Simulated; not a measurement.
Ga2Te2S: competing structures

Computed with DFT PBE, scalar-relativistic, plane waves, PAW. Settings: cutoff 420 eV, Γ-centred meshes spaced at most about 0.3 Å⁻¹, and about 0.25 Å⁻¹ or finer for metals (2π included), Gaussian smearing. No spin polarisation.

Formation energies are uncorrected and refer to the elements' standard structures at the same level.

All energies are static (0 K, no zero-point motion). The comparison covers the computed candidates alone. For metals, differences of a few meV/atom aren't resolved. These runs have no spin–orbit coupling, which can matter for Te. The zero gap of P-3m1 may come from the functional, which often closes small gaps. The reference forms of S and Te are held partly by dispersion forces, which this level lacks.

Invented guesses were relaxed alike, and ends that match in structure were merged. ΔE counts from the first row. Coordination counts S or Te atoms around Ga (for each partner element, those within 1.25 times its shortest distance or 1.15 times the sum of covalent radii, where it is the nearest in units of that sum or under 1.3). The ends were matched against large subsets of the Crystallography Open Database and the Materials Project, so a missing match doesn't prove that a structure is unreported.

| # | reached from | type and space group | atoms | Å³/atom | coordination | ΔE (meV/atom) | gap on mesh (eV) | in databases |
| --- | --- | --- | --- | --- | --- | --- | --- | --- |
| 1 | random cell | P4/mmm (No. 123) | 5 | 31.3 | Ga 6 | 0 | 0.00 | no match |
| 2 | PrSi2Ag2 type (I4/mmm) | I4/mmm (No. 139) | 5 | 24.5 | Ga 5 | 238 | 0.00 | no match |
| 3 | SrMg2Sb2 type (P-3m1) | P-3m1 (No. 164) | 5 | 25.3 | Ga 4 | 239 | 0.00 | no match |
| 4 | PrNi2Ge2 type (I4/mmm) | I4/mmm (No. 139) | 5 | 25.6 | Ga 4 | 327 | 0.00 | no match |

The lowest: Space group P4/mmm (No. 123), tetragonal, a = 4.889 Å, c = 6.540 Å. Ga is surrounded by 2 S at 2.44 Å and 4 Te at 2.97 Å; around Te lie 4 Ga at 2.97 Å, 1 Te at 3.17 Å, 1 Te at 3.37 Å and 4 S at 3.85 Å; S is surrounded by 4 Ga at 2.44 Å and 8 Te at 3.85 Å. Its energy over the elements is −0.17 eV/atom. Whether it is stable depends on the other phases of the system, which aren't compared here. An observed structure of this formula, if there is one, may be missing.

Space group P4/mmm (No. 123). a = 4.889 Å, b = 4.889 Å, c = 6.540 Å, α = 90.00°, β = 90.00°, γ = 90.00°
```json
{"atom": "Ga", "site": "2f", "symmetry": "mmm.", "x": "0.5000", "y": "0.0000", "z": "0.0000"}
{"atom": "Te", "site": "2g", "symmetry": "4mm", "x": "0.0000", "y": "0.0000", "z": "0.2579"}
{"atom": "S", "site": "1c", "symmetry": "4/mmm", "x": "0.5000", "y": "0.5000", "z": "0.0000"}
```

The second: Space group I4/mmm (No. 139), tetragonal, a = 5.706 Å, c = 7.516 Å. Around Ga lie 1 S at 2.43 Å, 1 Ga at 2.66 Å and 4 Te at 2.91 Å; around Te lie 4 Ga at 2.91 Å; around S lie 2 Ga at 2.43 Å. Counting S or Te atoms around Ga, the first has Ga 6 and the second has Ga 5. Cells relaxed within their symmetry can be saddle points. Some structure types and database cells were kept out of the candidates from the start, so a known form may be missing.
